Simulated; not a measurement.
RbSbF6: reading a single point

```
Rb Sb F
1.0
     3.93144    2.26982    2.73934
    -3.93144    2.26982    2.73934
     0.00000   -4.53964    2.73934
Rb Sb F
1 1 6
Direct
  0.50000 0.50000 0.50000
  0.00000 0.00000 0.00000
  0.19930 0.28390 0.91790
  0.91790 0.19930 0.28390
  0.28390 0.91790 0.19930
  0.80070 0.71610 0.08210
  0.08210 0.80070 0.71610
  0.71610 0.08210 0.80070
```

Level: PBE, no spin polarisation; 420 eV; 5×5×5 Γ-centred mesh; fermi-dirac occupations (width 0.0102 eV); the program, fixed geometry.

**Electronic structure.** The gap is 5.83 eV, direct at the points sampled.
**Band edges.** Within 0.7 eV of the edges, the states project mainly on F p (100 %) below the gap and on Sb s (40 %), F p (30 %) and Rb s (20 %) above it.
**Formation energy.** -2.51 eV an atom against the elements' usual phases (free molecules for gases, crystals otherwise, with no correction for O₂ or N₂), so it is bound against them; other compounds may still compete. Relaxing would lower it.
**Charges.** Bader charges in e: Rb +0.95, Sb +3.32, F -0.71. In the mean Sb gives up most and F takes most.
**Contacts.** Sb–F at 1.86 Å: least valence density 0.94 e/Å³ and ELF 0.26 there. Rb–F at 3.10 Å: least valence density 0.05 e/Å³ and ELF 0.01 there, a closed-shell (ionic or weak) contact. These are pseudo-fields; inside the PAW spheres they differ from the all-electron ones.
**Stress.** The pressure is 6.3 GPa (compression positive), so with the atoms held at these fractions the cell would first expand; the forces are large, so a full relaxation may end otherwise.
**Forces.** The largest is on F3 (and as large on other atoms): 1.63 eV/Å, components (-0.27, 1.31, 0.94). It makes 179° with the line to a nearest neighbour, Sb2 at 1.86 Å, pointing away from it.

Origin: a known structure type with other elements, at an estimated volume, so it need not be a known compound. 

The run behind this (8 atoms in its input) took 66 s on one thread (processor not recorded). The program was a development build.
